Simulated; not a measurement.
# Electron–phonon scattering in HfRe2 in the C11b ordering, part 2 of 3

Each step names its level of theory.

So far, log mean phonon energy ħω_log (meV): step 6 (resistivity: q 2×2×2, k 6×6×6, scattering 8×8×8) 18.3; step 7 (k-mesh 8×8×8, scattering mesh 12×12×12) 16.6.

The structure was built from a prototype and need not be the compound's stable phase.

## (8) Tight relaxation (LDA, PAW)

The cell is relaxed at this level, with tight thresholds.

Total energies of two functionals don't compare.

This step: DFT LDA, scalar-relativistic, plane waves, PAW.

Input file input.yaml:

```yaml
crystal:
  lattice:
    - [3.2077238242, 0.0, 0.0]
    - [0.0, 3.2077238242, 0.0]
    - [1.6038619121, 1.6038619121, 4.8866596412]
  atoms:
    - { symbol: Hf, position: [0.0, 0.0, 0.0] }
    - { symbol: Re, position: [0.6735493728, 0.6735493728, 0.6529012544] }
    - { symbol: Re, position: [0.3264506272, 0.3264506272, 0.3470987456] }
kpoints:
  mp_grid: { grid: [10, 10, 10] }
hamiltonian:
  xc: lda
scf:
  occupations: { method: methfessel_paxton, width: 0.2 }
output:
  forces: true
  stress: true
  eigenvalues: true
basis:
  ecutwfc: 350.0
relax:
  adjacent_minimum: "off"
  f_tol: 0.001
  max_steps: 60
  cell: { stress_tol: 0.01 }
```

Command:

```sh
$ dft run input.yaml --threads 4 --pin off --max-ram 8192MiB --backend cpu --events-out ev --progress --plain --runs-dir out
```

Wall time 18 s (4 threads of Arm Neoverse V2, shared host); peak memory 0.44 GiB; 69 s of CPU time.

Relaxation path:

```
step  energy less that of the first step (eV)  largest force component (eV/Å)  pressure (GPa)  volume (Å³)
   1                                   0.0000                          0.0746          -13.15        50.28
   2                                   0.2822                          0.2667           33.85        43.40
   3                                  -0.1156                          0.0013           -1.85        48.14
   4                                  -0.1194                          0.0033            0.16        47.80
   5                                  -0.1194                          0.0019            0.06        47.82
   6                                  -0.1194                          0.0000            0.00        47.83
   7                                  -0.1080                          0.0017           -0.43        47.83
   8                                  -0.1085                          0.0002            0.00        47.75
   9                                  -0.1081                          0.0001           -0.01        47.75
  10                                  -0.1081                          0.0000            0.00        47.75
  11                                  -0.1081                          0.0000            0.00        47.75
```

The log counts 3 steps on a newly chosen plane-wave basis, not all of them marked here; energy and pressure can jump at such steps. Relaxation step 2 was tried and not accepted.

```
conventional cell, symmetrised  before  after  change
                         a (Å)   3.208  3.157  -1.6 %
                         b (Å)   3.208  3.157  -1.6 %
                         c (Å)   9.773  9.583  -2.0 %
              volume (Å³/atom)   16.76  15.92  -5.0 %
```

The relaxed structure:

```
Hf Re
1.0
     3.15699    0.00000    0.00000
     0.00000    3.15699    0.00000
     1.57849    1.57849    4.79129
Hf Re
1 2
Direct
  0.00000 0.00000 0.00000
  0.67284 0.67284 0.65431
  0.32716 0.32716 0.34569
```

Numbers from this step:

```
pressure        : -3.32e-5 GPa
volume per atom : 15.92 Å³
```

The largest force is now 2.3e-6 eV/Å and the largest stress component 2.4e-4 GPa, small enough for phonons.

## (9) Electron–phonon run: cutoff 350 eV, LDA at its own relaxed cell

The functional sets the lattice constant, the bands and the force constants.

Input file input.yaml:

```yaml
crystal:
  lattice:
    - [3.1569850106, 0.0, 0.0]
    - [0.0, 3.1569850106, 0.0]
    - [1.5784925053, 1.5784925053, 4.7912884769]
  atoms:
    - { symbol: Hf, position: [0.0, 0.0, 0.0] }
    - { symbol: Re, position: [0.6728432282, 0.6728432282, 0.6543135436] }
    - { symbol: Re, position: [0.3271567718, 0.3271567718, 0.3456864564] }
kpoints:
  mp_grid: { grid: [6, 6, 6] }
hamiltonian:
  xc: lda
scf:
  occupations: { method: methfessel_paxton, width: 0.2 }
output:
  eigenvalues: true
basis:
  ecutwfc: 350.0
phonons:
  method: dfpt
  qmesh: [2, 2, 2]
  temperatures: { t_max: 1000, t_step: 50 }
  qpath:
    path:
      - [[0.0, 0.0, 0.0], [0.5, 0.5, 0.5], [0.5, 0.5, 0.75], [0.5, 0.0, 0.5], [0.0, 0.0, 0.0], [0.0, 0.0, 0.5], [0.44573118, 0.0, 0.72286559]]
      - [[0.55426882, 0.0, 0.27713441], [0.0, 0.0, 0.0]]
      - [[0.5, 0.5, 0.5], [0.55426882, 0.44573118, 0.5]]
      - [[0.44573118, 0.44573118, 0.94573118], [0.0, 0.0, 0.5]]
    npoints: 10
  electrical_resistivity:
    mesh: [8, 8, 8]
    temperatures: [20.0, 50.0, 77.0, 100.0, 150.0, 200.0, 300.0, 400.0, 600.0, 800.0]
  electron_occupations: "off"
```

Run time: 92 s. Hardware: 4 threads; peak memory 0.77 GiB; 5.7 min of CPU time.

This step gave:

```yaml
zero_point_energy: 0.08128 eV/cell
highest_frequency_solved_or_plainly_interpolated: 211.7 cm⁻¹
debye_temperature_second_moment: 279 K
resistivity_at_300_k: 15.54 μΩ cm, mean of the axes
coupling_constant_lambda: 0.422
density_of_states_at_the_fermi_level: 0.9584 states/eV a spin and cell
transport_coupling_constant_lambda_tr: 0.4177, 0.4177, 0.4179 (xx, yy, zz)
drude_plasma_energy: 5.387, 5.387, 4.954 eV (xx, yy, zz)
resistivity_times_mean_free_path: 10.84, 10.84, 11.8 × 10⁻¹⁶ Ω m² (xx, yy, zz)
second_moment_phonon_energy_omega: 17.6 meV, from the broadened α²F curve
```

Resistivity, by row:

```
T (K)  ρ_xx (μΩ cm)      ρ_yy     ρ_zz  ρ by Ziman's lowest order, mean  ρ by relaxation times, mean  within 2 % of the coarser mesh
   20      0.008462  0.008462  0.01014                          0.01997                     0.009775                              no
   50        0.6443    0.6443   0.7343                           0.9516                       0.6857                              no
   77          2.14      2.14    2.439                            2.641                        2.273                              no
  100         3.606     3.606    4.114                            4.188                        3.829                              no
  150         6.684     6.684    7.626                            7.443                        7.091                              no
  200          9.54      9.54    10.87                            10.52                        10.11                              no
  300         14.86     14.86    16.89                            16.35                        15.74                              no
  400         19.86     19.86    22.53                            21.87                        21.01                              no
  600         29.29     29.29    33.09                            32.44                        30.95                              no
  800         38.31     38.31    43.19                             42.8                        40.46                              no
```

By its own test the run is not converged in the mesh. λ = 0.422 and 15.5 μΩ cm at 300 K, against 1.05 and 18.2 in the run with q 2×2×2, k 6×6×6, scattering 8×8×8 (-59.8 % and -14.4 %). The run's own test puts 84 % between its two finest meshes on the component of the resistivity at 300 K that moves most, more than that change; on the next coarser mesh the mean ρ changes by -27.1 % between the two runs, against -14.4 % on the finest. By the run's own test λ moves by 31 % between its two finest scattering meshes. A setting like this serves as a test and not for results.

## (10) Resistivity: shifted k mesh

The k mesh is shifted off the zone centre.

This step: DFT PBE, scalar-relativistic, plane waves, PAW.

Input file input.yaml:

```yaml
crystal:
  lattice:
    - [3.2077913271, 0.0, 0.0]
    - [0.0, 3.2077913271, 0.0]
    - [1.6038956636, 1.6038956636, 4.8862313933]
  atoms:
    - { symbol: Hf, position: [0.0, 0.0, 0.0] }
    - { symbol: Re, position: [0.6735459287, 0.6735459287, 0.6529081425] }
    - { symbol: Re, position: [0.3264540713, 0.3264540713, 0.3470918575] }
kpoints:
  mp_grid: { grid: [6, 6, 6], shift: [0.5, 0.5, 0.5] }
hamiltonian:
  xc: pbe
scf:
  occupations: { method: methfessel_paxton, width: 0.2 }
output:
  eigenvalues: true
phonons:
  method: dfpt
  qmesh: [2, 2, 2]
  temperatures: { t_max: 1000, t_step: 50 }
  qpath:
    path:
      - [[0.0, 0.0, 0.0], [0.5, 0.5, 0.5], [0.5, 0.5, 0.75], [0.5, 0.0, 0.5], [0.0, 0.0, 0.0], [0.0, 0.0, 0.5], [0.44612663, 0.0, 0.72306331]]
      - [[0.55387337, 0.0, 0.27693669], [0.0, 0.0, 0.0]]
      - [[0.5, 0.5, 0.5], [0.55387337, 0.44612663, 0.5]]
      - [[0.44612663, 0.44612663, 0.94612663], [0.0, 0.0, 0.5]]
    npoints: 10
  electrical_resistivity:
    mesh: [8, 8, 8]
    temperatures: [20.0, 50.0, 77.0, 100.0, 150.0, 200.0, 300.0, 400.0, 600.0, 800.0]
  electron_occupations: "off"
```

Run time: 2.6 min. Hardware: 4 threads; peak memory 0.98 GiB.

This step gave:

| Quantity | Value |
| --- | --- |
| volume per atom | 16.76 Å³ |
| zero point energy | 0.07867 eV/cell |
| highest frequency, solved or plainly interpolated | 202.3 cm⁻¹ |
| Debye temperature (second moment) | 270 K |
| resistivity at 300 K | 17.68 μΩ cm, mean of the axes |
| coupling constant λ | 0.6947 |
| density of states at the Fermi level | 1.452 states/eV a spin and cell |
| log mean phonon energy ħω_log | 17.71 meV |
| transport coupling constant λ_tr | 0.6367, 0.6367, 0.59 (xx, yy, zz) |
| Drude plasma energy | 4.711, 4.711, 4.333 eV (xx, yy, zz) |
| resistivity times mean free path | 13.17, 13.17, 14.71 × 10⁻¹⁶ Ω m² (xx, yy, zz) |
| second-moment phonon energy ħω₂ | 18.65 meV, from the broadened α²F curve |

Some points of the scattering mesh along the symmetry lines, up to three branches each (those of largest λ), at most 39 rows; the frequencies are those of the scattering step, which can differ from the solved and plainly interpolated ones; single rows converge slowly. Mode couplings:

```
   q1   q2     q3  branch  ħω (meV)      λ_q  half width (meV)
  0.5  0.5    0.5       2     15.08   0.0153            0.0159
  0.5  0.5    0.5       3     16.54   0.0104             0.013
  0.5  0.5    0.5       4     17.66  0.00658           0.00936
  0.5    0    0.5       3     15.06   0.0778            0.0804
  0.5    0    0.5       6     16.15    0.101             0.121
  0.5    0    0.5       8     23.87   0.0662             0.172
0.125    0  0.125       4     16.56    0.179             0.225
0.125    0  0.125       5     16.73    0.203              0.26
0.125    0  0.125       6     17.84    0.112             0.162
    0    0  0.375       6     18.88   0.0717             0.117
    0    0  0.375       7     19.58   0.0706             0.123
    0    0  0.375       9     23.99   0.0704             0.185
    0    0    0.5       3     12.03   0.0599            0.0396
    0    0    0.5       4     12.08    0.059            0.0393
    0    0    0.5       9     23.85    0.052             0.135
```

By its own test the run is not converged in the mesh. λ = 0.695 and 17.7 μΩ cm at 300 K, against 1.05 and 18.2 in the run with q 2×2×2, k 6×6×6, scattering 8×8×8 (-33.8 % and -2.6 %). The run's own test puts 128 % between its two finest meshes on the component of the resistivity at 300 K that moves most, more than that change; on the next coarser mesh the mean ρ changes by +0.6 % between the two runs, against -2.6 % on the finest. By the run's own test λ moves by 41 % between its two finest scattering meshes.

## (11) Coupling and resistivity: q 3×3×3, k 9×9×9, scattering 16×16×16

The next rung changes the q mesh, which sets the reach of the force constants and couplings; the k mesh of the density and its response; the scattering mesh, which samples the Fermi surface; the phonon self-energy between the q points, now taken in.

Changes to input.yaml since step 10:

```diff
@@ -10,3 +10,3 @@
 kpoints:
-  mp_grid: { grid: [6, 6, 6], shift: [0.5, 0.5, 0.5] }
+  mp_grid: { grid: [9, 9, 9] }
 hamiltonian:
@@ -19,3 +19,3 @@
   method: dfpt
-  qmesh: [2, 2, 2]
+  qmesh: [3, 3, 3]
   temperatures: { t_max: 1000, t_step: 50 }
@@ -29,4 +29,3 @@
   electrical_resistivity:
-    mesh: [8, 8, 8]
+    mesh: [16, 16, 16]
     temperatures: [20.0, 50.0, 77.0, 100.0, 150.0, 200.0, 300.0, 400.0, 600.0, 800.0]
-  electron_occupations: "off"
```

The job ended after 20 min (4 threads; peak memory 6.5 GiB).

This step gave:

```
zero point energy                                 : 0.07883 eV/cell
highest frequency, solved or plainly interpolated : 202.6 cm⁻¹
resistivity at 300 K                              : 14.38 μΩ cm, mean of the axes
coupling constant λ                               : 0.2905
density of states at the Fermi level              : 0.7117 states/eV a spin and cell
log mean phonon energy ħω_log                     : 15.83 meV
transport coupling constant λ_tr                  : 0.2799, 0.2799, 0.2934 (xx, yy, zz)
Drude plasma energy                               : 5.207, 5.207, 4.221 eV (xx, yy, zz)
resistivity times mean free path                  : 11.58, 11.58, 16.79 × 10⁻¹⁶ Ω m² (xx, yy, zz)
second-moment phonon energy ħω₂                   : 17.2 meV, from the broadened α²F curve
```

By its own test the run is not converged in the mesh. λ = 0.290 and 14.4 μΩ cm at 300 K, against 0.292 and 14.7 in the run with q 2×2×2, k 8×8×8, scattering 12×12×12 (-0.4 % and -2.2 %). The run's own test puts 45 % between its two finest meshes on the component of the resistivity at 300 K that moves most, more than that change. By the run's own test λ moves by 218 % between its two finest scattering meshes.

## (12) Cost and result by level

Times are for 4 threads of Arm Neoverse V2, shared host. The series side by side:

```
no.                                    run  resistivity at 300 K (μΩ cm, mean of the axes)  coupling constant λ  log mean phonon energy ħω_log (meV)     time  memory (GiB)
  1     q 2×2×2, k 6×6×6, scattering 8×8×8                                           18.16                 1.05                                18.32    100 s          0.89
  2  q 2×2×2, k 8×8×8, scattering 12×12×12                                           14.71               0.2916                                16.58  3.4 min           1.2
  3  q 3×3×3, k 9×9×9, scattering 16×16×16                                           14.38               0.2905                                15.83   20 min           6.5
```

[end of part 2 of 3]

[Logs are printed without paths, hosts, clocks, repeated set-up lines and the standing remarks that a program may print on its own settings, such as how far it seeks lower states.]

[Hosts, paths, dates, database ids (printed as entryN), source tags and the programs' standing remarks are cut or masked in the printed files.]
